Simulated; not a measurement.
N started in the widest void in wurtzite GaN, 97 atoms, charge +1

Theory: DFT, PBEsol, PAW, plane waves.

Command:

```sh
dft run in.yaml --threads 8 --pin off --max-ram 118750MiB --runs-dir r --events-out ev --progress --plain --backend cuda --devices 0,
```

The input less its lattice and atoms:

```yaml
crystal:
  symmetry: { detect: false }
kpoints:
  mp_grid: { grid: [1, 1, 1], shift: [0.25, 0.25, 0.25] }
hamiltonian:
  xc: pbesol
total_charge: 1
scf:
  occupations: { method: fermi_dirac, width: 0.01 }
relax:
  f_tol: 0.03
  max_steps: 80
  escape_saddle: false
  adjacent_minimum: "off"
output:
  forces: true
  eigenvalues: true
  populations: true
  charged_corrections: { epsilon: 9.5 }
```

Start:

```
Ga N
1.0
     9.54824    0.00000    0.00000
     0.00000   11.02535    0.00000
     0.00000    0.00000   10.37124
Ga N
48 49
Direct
  0.16851 0.08321 0.24871
  0.16378 0.08534 0.75060
  0.99977 0.33385 0.25289
  0.00112 0.32881 0.75099
  0.50122 0.08000 0.25157
  0.49984 0.08485 0.74836
  0.33605 0.33213 0.24642
  0.33380 0.33555 0.75148
  0.16945 0.58440 0.24951
  0.16631 0.58540 0.74444
  0.00057 0.83521 0.24911
  0.00079 0.83350 0.74848
  0.83367 0.08161 0.25352
  0.83193 0.08008 0.75357
  0.66878 0.33541 0.25122
  0.66370 0.33621 0.75278
  0.49905 0.57907 0.25280
  0.50249 0.58372 0.74850
  0.33140 0.83331 0.24986
  0.33320 0.83747 0.75134
  0.83432 0.58178 0.25032
  0.83279 0.58475 0.75236
  0.66338 0.83328 0.25292
  0.66265 0.83480 0.75004
  0.00214 0.16417 0.50000
  0.99489 0.16465 0.00102
  0.33227 0.16764 0.50156
  0.33259 0.16941 0.00237
  0.16749 0.41773 0.50086
  0.16625 0.41843 0.99997
  0.00195 0.66641 0.49751
  0.00082 0.66474 0.99665
  0.66458 0.16584 0.49938
  0.66488 0.16918 0.00132
  0.49649 0.41835 0.50048
  0.50057 0.42289 0.00039
  0.33144 0.66929 0.49646
  0.33250 0.66794 0.99852
  0.16592 0.91855 0.49977
  0.16226 0.91519 0.99967
  0.83396 0.41802 0.49992
  0.83061 0.41372 0.99689
  0.66728 0.66723 0.50142
  0.66544 0.66463 0.99862
  0.50247 0.91688 0.50085
  0.50138 0.91701 0.00374
  0.83408 0.91330 0.49753
  0.83737 0.91755 0.00087
  0.00021 0.16718 0.18996
  0.00210 0.16363 0.68928
  0.33488 0.17083 0.18966
  0.33316 0.16803 0.68737
  0.16419 0.41715 0.18346
  0.16626 0.41748 0.68750
  0.00028 0.66382 0.18645
  0.99988 0.66720 0.68837
  0.66784 0.16700 0.18672
  0.66188 0.16562 0.68921
  0.50170 0.41930 0.18551
  0.49781 0.41205 0.68890
  0.33077 0.66461 0.18857
  0.33699 0.66515 0.68638
  0.16167 0.91581 0.19044
  0.16603 0.91542 0.68883
  0.83495 0.41816 0.18638
  0.83046 0.41723 0.68735
  0.66822 0.66767 0.18991
  0.66705 0.66780 0.68977
  0.50157 0.91626 0.18739
  0.49737 0.91546 0.68526
  0.83452 0.91656 0.18531
  0.83390 0.91569 0.68471
  0.16345 0.08547 0.44191
  0.16352 0.08445 0.93799
  0.00179 0.33283 0.43872
  0.99978 0.33180 0.93796
  0.50029 0.08375 0.43826
  0.49967 0.08337 0.93967
  0.33468 0.33240 0.43924
  0.33344 0.32847 0.93847
  0.16477 0.58034 0.43894
  0.16618 0.58388 0.93817
  0.00582 0.83348 0.43528
  0.99935 0.83166 0.93902
  0.83333 0.08355 0.43807
  0.83765 0.08156 0.94134
  0.66455 0.33231 0.43874
  0.66283 0.33270 0.94265
  0.50125 0.58203 0.43899
  0.50234 0.58252 0.93617
  0.33071 0.83616 0.43304
  0.33579 0.83441 0.94000
  0.83186 0.58573 0.43706
  0.83791 0.58101 0.93748
  0.66499 0.83110 0.43911
  0.66471 0.83221 0.94149
  0.66451 0.50107 0.59296
```

Steps:

```
 step  energy less the first (eV)  largest force component (eV/Å)
start                       0.000                           1.625
    1                      -1.250                           1.045
    2                      -2.322                           1.615
    3                      -2.811                           1.013
    4                      -3.001                           1.835
    5                      -3.448                           1.875
    6                      -3.993                           2.453
    7                      -4.595                           1.489
    8                      -5.071                           1.254
    9                      -5.341                           0.341
   10                      -5.454                           0.694
   11                      -5.547                           0.907
   12                      -5.634                           0.588
   13                      -5.644                           0.409
   14                      -5.665                           0.353
   15                      -5.673                           0.356
   16                      -5.686                           0.049
   17                      -5.686                           0.050
   18                      -5.686                           0.077
   19                      -5.687                           0.026
```

End:

```xyz
97
Lattice="9.5482 0.0000 0.0000 0.0000 11.0254 0.0000 0.0000 0.0000 10.3712" Properties=species:S:1:pos:R:3 pbc="T T T"
Ga    1.5910    0.9186    2.5838
Ga    1.6419    0.8410    7.7773
Ga    0.0104    3.6635    2.5278
Ga    0.2079    3.4229    7.8229
Ga    4.7517    0.9294    2.6065
Ga    4.7347    0.9145    7.7835
Ga    3.1676    3.6844    2.6106
Ga    3.1769    3.6886    7.7754
Ga    1.5628    6.4435    2.5786
Ga    1.5280    6.4221    7.7654
Ga    9.5298    9.2053    2.5761
Ga    9.5345    9.2383    7.7664
Ga    7.9444    0.9182    2.6030
Ga    7.9490    0.9098    7.7766
Ga    6.3501    3.6865    2.5600
Ga    6.1648    3.5561    7.9751
Ga    4.7431    6.4519    2.5972
Ga    4.7269    6.4457    7.7788
Ga    3.1624    9.1921    2.5840
Ga    3.1634    9.1534    7.7695
Ga    7.9269    6.4893    2.4957
Ga    7.8353    6.7520    7.7877
Ga    6.3381    9.2139    2.5775
Ga    6.2960    9.2778    7.7741
Ga    0.0090    1.8154    5.1601
Ga    9.5321    1.7973    0.0083
Ga    3.1790    1.8535    5.1842
Ga    3.1642    1.8451    0.0056
Ga    1.5917    4.6028    5.1685
Ga    1.5773    4.6077   10.3679
Ga    9.5249    7.3831    5.1509
Ga    9.5229    7.3642   10.3404
Ga    6.3734    1.8741    5.1842
Ga    6.3374    1.7983    0.0525
Ga    4.8004    4.6119    5.1841
Ga    4.7101    4.6165    0.0538
Ga    3.1550    7.3576    5.1761
Ga    3.1440    7.3536   10.3646
Ga    1.5864   10.1102    5.1633
Ga    1.5750   10.1002   10.3692
Ga    8.0438    4.6881    4.8576
Ga    7.9248    4.5909   10.3209
Ga    6.3222    7.3987    5.1503
Ga    6.3048    7.3732   10.3575
Ga    4.7503   10.1346    5.1699
Ga    4.7364   10.1117    0.0029
Ga    7.9367   10.1203    5.1727
Ga    7.9308   10.1090   10.3651
N     9.5373    1.8225    1.9439
N     0.0542    1.6839    7.1073
N     3.1714    1.8560    1.9534
N     3.1730    1.8544    7.1387
N     1.5892    4.6064    1.9386
N     1.5691    4.5749    7.1260
N     9.5377    7.3743    1.9103
N     9.5173    7.3991    7.1118
N     6.3532    1.8342    1.9853
N     6.3473    1.8282    7.1480
N     4.7484    4.6143    1.9859
N     4.7881    4.6007    7.1501
N     3.1542    7.3561    1.9435
N     3.1295    7.3218    7.1265
N     1.5767   10.1121    1.9423
N     1.5986   10.0660    7.1135
N     7.9545    4.6141    1.9239
N     7.9719    4.0854    7.4786
N     6.3159    7.3794    1.9216
N     6.2312    7.4759    7.1042
N     4.7447   10.1253    1.9489
N     4.7101   10.1387    7.1208
N     7.9366   10.1168    1.9416
N     7.9233   10.1127    7.1259
N     1.6042    0.9210    4.5299
N     1.5849    0.9100    9.7252
N     0.0412    3.6478    4.4880
N     9.5425    3.6481    9.7356
N     4.7748    0.9535    4.5536
N     4.7483    0.9209    9.7324
N     3.1962    3.6946    4.5608
N     3.1549    3.6817    9.7257
N     1.5584    6.4390    4.5349
N     1.5516    6.4311    9.7105
N     9.5329    9.2167    4.5270
N     9.5220    9.2016    9.7119
N     7.9478    0.9346    4.5508
N     7.9296    0.9242    9.7262
N     6.4037    3.7169    4.5362
N     6.2815    3.6501    9.8650
N     4.7508    6.4446    4.5468
N     4.7326    6.4298    9.7252
N     3.1722    9.1913    4.5329
N     3.1585    9.1817    9.7194
N     7.9219    6.5439    4.4331
N     7.9039    6.4474    9.6905
N     6.3390    9.2280    4.5241
N     6.3315    9.2087    9.7203
N     8.0507    5.1263    6.7671
```

The calculation finished and met its thresholds.

Time: 35 s of wall time on one NVIDIA GB300 with 8 processor threads, on a host shared with other runs; peak host memory 2.1 GiB.

Task: How much energy did the relaxation gain, and which atom moved most?

Result: 5.69 eV in 19 steps, from a start with small random displacements (neighbours that lie too close to an added atom are first pushed off); atom 97 (N) moved 1.86 Å, the median atom 0.06 Å (drift of the whole cell removed).

The run had no spin, and a state with a moment may lie lower. The one k point has no symmetry partners, which can distort the end along one axis.
